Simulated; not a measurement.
A plane-wave DFT run (scalar-relativistic PAW potentials unless the input names others): input and command.

```yaml
crystal:
  lattice:
    - [2.9011491452, 0.0, 0.0]
    - [0.0, 2.9011491452, 0.0]
    - [0.0, 0.0, 2.9011491452]
  atoms:
    - { symbol: Hf, position: [0.0, 0.0, 0.0] }
    - { symbol: C, position: [0.5, 0.5, 0.5] }
basis:
  ecutwfc: 420
kpoints:
  mp_grid: { grid: [20, 20, 20] }
hamiltonian:
  xc: PBE-sol
scf:
  occupations: { method: gaussian, width: 0.1 }
  max_iter: 60
output:
  forces: true
  eigenvalues: true
  stress: true
```

```bash
dft run input.yaml --threads 1 --pin off --max-ram 2560MiB --backend cpu --events-out ev --progress --plain --runs-dir out
```

Q: Will this input run?

A: The program refuses it, because of an unknown functional (hamiltonian.xc: "pbe" → "PBE-sol"; the functional meant is spelt pbesol). With the sound run's settings it is accepted.

Abridged log:
```
Error: YAML parse error: error: line 14 column 7: hamiltonian.xc: unknown variant `PBE-sol`, expected one of `lda`, `lda-pw`, `pw92`, `pbe`, `pbesol`, `rpbe`, `revpbe`, `blyp`, `pbe0`, `revpbe0`, `b3lyp`, `b3lyp5`, `hse06`, `wpbeh`, `hiss`, `lc_wpbe`, `cam_b3lyp`, `hf`, `r2scan`, `r2scanh`, `r2scan0`, `r2scan50`
  --> <input>:14:7
   |
12 |   mp_grid: { grid: [20, 20, 20] }
13 | hamiltonian:
14 |   xc: PBE-sol
   |       ^ hamiltonian.xc: unknown variant `PBE-sol`, expected one of `lda`, `lda-pw`, `pw92`, `pbe`, `pbesol`, `rpbe`, `revpbe`, `blyp`, `pbe0`, `revpbe0`, `b3lyp`, `b3lyp5`, `hse06`, `wpbeh`, `hiss`, `lc_wpbe`, `cam_b3lyp`, `hf`, `r2scan`, `r2scanh`, `r2scan0`, `r2scan50`
15 | scf:
16 |   occupations: { method: gaussian, width: 0.1 }
   |
```